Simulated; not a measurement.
## Relaxing vanadium (omega (AlB2-type))

Computed with DFT, BLYP, plane waves (420 eV) with PAW, scalar-relativistic. (PAW data from PBE, frozen cores regenerated.)

k-point mesh 9×9×12, Fermi-Dirac smearing 0.1 eV, no spin polarisation. Cell and atoms relax.

Starting structure:

```yaml
crystal:
  lattice:
    - [4.2751219178, 0.0, 0.0]
    - [-2.1375609589, 3.7023641851, 0.0]
    - [0.0, 0.0, 2.6206497356]
  atoms:
    - { symbol: V, position: [0.0, 0.0, 0.0] }
    - { symbol: V, position: [0.3333333333, 0.6666666667, 0.5] }
    - { symbol: V, position: [0.6666666667, 0.3333333333, 0.5] }
hamiltonian:
  xc: blyp
  pseudopotentials:
    kind: paw
    paw:
      V: "pseudopotentials/V.paw"
basis:
  ecutwfc: 420
  fft_grid_basis: typed
kpoints:
  mp_grid: { grid: [9, 9, 12], shift: [0, 0, 0] }
magnetization:
  spin_polarized: false
scf:
  occupations: { method: fermi_dirac, width: 0.1 }
relax:
  max_steps: 60
  f_tol: 0.01
  cell: {}
```

The pressure at the start is 4.4 GPa. By how much does the volume change?

From 13.83 to 14.09 Å³ per atom, 1.9 %. The final cell has a = 4.509 Å, c = 2.401 Å (c/a = 0.532).

How much energy does the relaxation gain?

115.4 meV per atom.

Run time: the BLYP relaxation behind this (3 atoms in its input) took 20 s on 2 threads of Arm Neoverse V1. The host was shared with other jobs. The program was a development build.
